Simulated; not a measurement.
All numbers below come from DFT PBE, scalar-relativistic, plane waves, PAW. Settings: cutoff 420 eV, Γ-centred meshes spaced at most about 0.3 Å⁻¹, and about 0.25 Å⁻¹ or finer for metals (2π included), Gaussian smearing. No spin polarisation.

All energies are static (0 K, no zero-point motion).

Two forms of Ge5P were relaxed alike.

A.

Space group P-62m (No. 189). a = 5.134 Å, b = 5.134 Å, c = 4.888 Å, α = 90.00°, β = 90.00°, γ = 120.00°
```csv
atom,site,symmetry,x,y,z
Ge,3f,m2m,0.6764,0.0000,0.0000
Ge,2d,-6..,0.3333,0.6667,0.5000
P,1b,-62m,0.0000,0.0000,0.5000
```

B.

Space group F-43m (No. 216). a = 7.779 Å, b = 7.779 Å, c = 7.779 Å, α = 90.00°, β = 90.00°, γ = 90.00°
```tsv
atom	site	symmetry	x	y	z
Ge	4b	-43m	0.5000	0.0000	0.0000
Ge	16e	.3m	0.1248	0.1248	0.8752
P	4c	-43m	0.2500	0.2500	0.2500
```

Question: Which would you expect to be lower, and how large is the difference?

Answer: A is lower, by 189 meV/atom. A has Ge and P ordered on hcp sites, space group P-62m (No. 189), 18.6 Å³/atom and no gap on its mesh; B has space group F-43m (No. 216), 19.6 Å³/atom and no gap. Counting Ge atoms around P (those within 1.25 times the shortest such distance or 1.15 times the sum of covalent radii, 1.27 where that leaves under three; the shortest distance is added where it exceeds 1.18 times the sum of covalent radii), A has P 12 from 3.0 Å and B has P 16 from 3.2 Å. The denser one is the lower, and pressure would at first widen the difference. Even the lower one lies +0.38 eV/atom against the reference forms of the elements (uncorrected), so neither is stable at this level. In A, Ge on a site of symmetry m2m has 10 Ge at 2.88–3.01 Å and 2 P at 2.96 Å; around Ge on a site of symmetry -6 lie 3 P at 2.96 Å and 9 Ge at 2.96–3.00 Å; P has 12 Ge at 2.96 Å. In B, Ge on a site of symmetry -43m is surrounded by 12 Ge at 3.23 Å and 4 P at 3.37 Å; around Ge on a site of symmetry 3m lie 6 Ge at 2.75–2.76 Å, 3 P at 3.22 Å and 3 Ge at 3.23 Å; P is surrounded by 16 Ge at 3.22–3.37 Å (long against the sum of covalent radii). Both come from invented guesses. The lowest form computed isn't among them: it has space group P-6m2 (No. 187), 20.2 Å³/atom and lies 113 meV/atom below the best shown.

Cells relaxed within their symmetry can be saddle points. Some candidate types were left out of the draw beforehand, so a known form may be missing.
